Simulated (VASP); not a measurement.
# Settings for BN: relaxation of the atoms

BN, P1 (no. 1), 8 atoms in the cell. PBE, relaxation of the atoms; PAW potentials N, B (PBE set). VASP 6.6.1.

Wanted: energy within 1 meV/atom; two shortest distances of each atom within 0.01 Å.

POSCAR:
```
BN
1.0
    4.4242230000      0.0000000000      0.0000000000
    0.0000000000      4.4242230000      0.0000000000
    0.0000000000      0.0000000000      2.5503560000
N B
4 4
Direct
    0.1975000000      0.1939030000      0.5024280000
    0.6716810000      0.3204160000      0.0055780000
    0.3088820000      0.6901370000      0.0033560000
    0.8218960000      0.8066840000      0.5083040000
    0.8188730000      0.1653700000      0.4803550000
    0.6883500000      0.6685430000     -0.0144930000
    0.3181620000      0.3153270000     -0.0063270000
    0.1746560000      0.8396200000      0.5208000000
```

The series start from Force threshold EDIFFG (eV/Å): -0.02; Electronic threshold EDIFF (eV): 1e-6; Relaxation method: conjugate gradient, POTIM 0.5; Mixing and least electronic steps: default. Each series keeps the choices made before it, and each single choice may use up half of a tolerance.

## Force threshold EDIFFG (eV/Å)

| Force threshold EDIFFG (eV/Å) | Energy less reference (meV/atom) | Two shortest distances of each atom, largest deviation (Å) | Time (s) |
|---|---|---|---|
| -0.1 | 0.1 | 0.001 | 12 |
| -0.05 | 0.0 | 0.001 | 16 |
| -0.03 | 0.0 | 0.000 | 17 |
| -0.02 | 0.0 | 0.000 | 19 |
| -0.01 | 0.0 | 0.000 | 19 |
| -0.005 | 0.0 | 0.000 | 20 |
| -0.002 (reference) | 0.0 | 0.000 | 20 |

Chosen: -0.1, the loosest value from which every tighter one stays within half of the tolerance.

## Electronic threshold EDIFF (eV)

| Electronic threshold EDIFF (eV) | Energy less reference (meV/atom) | Two shortest distances of each atom, largest deviation (Å) | SCF iterations | Time (s) |
|---|---|---|---|---|
| 0.001 | 0.1 | 0.003 | 41 | 7.9 |
| 0.0001 | 0.0 | 0.000 | 53 | 9.4 |
| 1e-5 | 0.0 | 0.000 | 63 | 11 |
| 1e-6 | 0.0 | 0.000 | 77 | 12 |
| 1e-7 (reference) | 0.0 | 0.000 | 90 | 13 |

Chosen: 0.001.

## Relaxation method

| Relaxation method | Energy less reference (meV/atom) | Two shortest distances of each atom, largest deviation (Å) | Time (s) |
|---|---|---|---|
| conjugate gradient, POTIM 0.5 | 0.0 | 0.000 | 7.9 |
| conjugate gradient, POTIM 0.2 | 0.0 | 0.001 | 6.5 |
| conjugate gradient, POTIM 1.0 | -0.1 | 0.001 | 9.5 |
| quasi-Newton, POTIM 0.5 | 0.0 | 0.002 | 5.8 |
| quasi-Newton, POTIM 0.3, 10 steps kept | 0.2 | 0.003 | 4.7 |
| quasi-Newton, POTIM 0.5, at least 5 electronic steps | 0.0 | 0.002 | 6.4 |
| damped dynamics, POTIM 0.2, SMASS 0.4 | -0.2 | 0.002 | 14 |
| damped dynamics, POTIM 0.4, SMASS 0.8 | crashed | crashed | 26 |
| velocity quench, POTIM 0.1 | 0.1 | 0.002 | 6.1 |

Chosen: quasi-Newton, POTIM 0.3, 10 steps kept, the fastest of those that stay within half of the tolerance.

VASP's message at the runs that stop: internal error in: us.F  at line: 1398 internal ERROR SETYLM_AUG: -9 26 1191 39 -10 25 25 If you are not a developer, you should not encounter this problem. Please submit a bug report.

## Mixing and least electronic steps

| Mixing and least electronic steps | Energy less reference (meV/atom) | Two shortest distances of each atom, largest deviation (Å) | SCF iterations | Time (s) |
|---|---|---|---|---|
| default | 0.0 | 0.000 | 25 | 4.7 |
| MAXMIX 40 | 0.0 | 0.000 | 25 | 4.7 |
| NELMIN 4 | 0.0 | 0.000 | 30 | 5.1 |
| NELMIN 4, MAXMIX 40 | 0.0 | 0.000 | 30 | 5.1 |
| ALGO Fast | 0.0 | 0.000 | 28 | 4.7 |

Chosen: default; no other choice that stays within half of the tolerance saves 30 % of the time.

## All choices together

| Input | Energy less reference (meV/atom) | Two shortest distances of each atom, largest deviation (Å) | Time (s) |
|---|---|---|---|
| program defaults (naive) | 0.1 | 0.001 | 11 |
| chosen settings | 0.4 | 0.001 | 4.7 |
| reference settings throughout | 0.0 | 0.000 | 21 |

The tolerance is met.

## The input

INCAR:
```
SYSTEM = BN
PREC = Normal ; ENCUT = 500
EDIFF = 0.001 ; ISMEAR = 0
SIGMA = 0.05 ; LREAL = .False.
LASPH = .True. ; NELM = 100
ALGO = Normal ; LWAVE = .False.
LCHARG = .False. ; IBRION = 1
NSW = 150 ; ISIF = 2
EDIFFG = -0.1 ; POTIM = 0.3
KPAR = 8 ; NFREE = 10
```

KPOINTS:
```
k-points
0
Gamma
  4 4 6
```

Commands:
```
cat potpaw_PBE.64/N/POTCAR potpaw_PBE.64/B/POTCAR > POTCAR
mpirun -np 8 vasp_std > vasp.out
```

The naive input happens to agree within the tolerance here, in 11 s.

Limits: the start was distorted on purpose (atoms moved at random), so the space group given is the start's and not the crystal's.

The chosen input took VASP 6.6.1 4.7 s on 8 cores (Intel Xeon 6975P-C (Granite Rapids)), a shared host.

## An input that fails: ionic step far too long

It stopped.

Changes against the starting input:
```
- NELM = 100
- IBRION = 2
- NSW = 150
- POTIM = 0.5
+ NELM = 60
+ IBRION = 3
+ NSW = 30
+ POTIM = 5.0
+ SMASS = 0.4
```
